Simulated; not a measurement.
# InCo3: reading a single point

```
CELL_PARAMETERS angstrom
-0.01589 2.84472 2.99231
2.93180 -0.00409 2.98051
2.85424 2.75536 0.07347
ATOMIC_POSITIONS crystal
Co 0.00371 0.04705 0.99054
In 0.50788 0.55173 0.51312
Co 0.25014 0.28225 0.21738
Co 0.70928 0.77629 0.79832
```

Level: r2SCAN, no spin polarisation; 500 eV; 5×5×6 Γ-centred mesh; fermi-dirac occupations (width 0.1 eV); the program, fixed geometry.

Problem. Is it stable against the elements?

Solution. 0.74 eV an atom against the elements' usual phases (free molecules for gases, crystals otherwise, with no correction for O₂ or N₂), so at this geometry it isn't bound against them. Relaxing would lower it.

Problem. Give the Bader charges.

Solution. Bader charges in e: In +0.43, Co -0.20 to -0.04. In the mean In gives up most and Co takes most.

Problem. Is the cell too large or too small?

Solution. The pressure is 13.8 GPa (compression positive), so with the atoms held at these fractions the cell would first expand; the forces are large, so a full relaxation may end otherwise. The principal stresses 1.3, 5.8, 34.3 GPa differ, so its shape would change too.

Problem. Describe some of the short contacts.

Solution. In–Co at 2.30 Å: least valence density 0.52 e/Å³ and ELF 0.23 there. Co–Co at 2.38 Å: least valence density 0.41 e/Å³ and ELF 0.30 there. Both are smooth PAW fields, read partly inside the augmentation spheres.

Problem. What happens at the Fermi level?

Solution. It is a metal, with about 8.3 states/eV a cell as the mean within 0.25 eV of the Fermi level, mostly Co d (97 %).

Origin: a cell with some sites substituted, so it need not be a known compound. Caveats: no spin polarisation, so a magnetic state may lie lower; the k mesh is coarse if the cell is a metal; atoms or cell far from equilibrium.

The run behind this (4 atoms in its input) took 64 s of wall time on 2 threads (processor not recorded). The program was a development build.
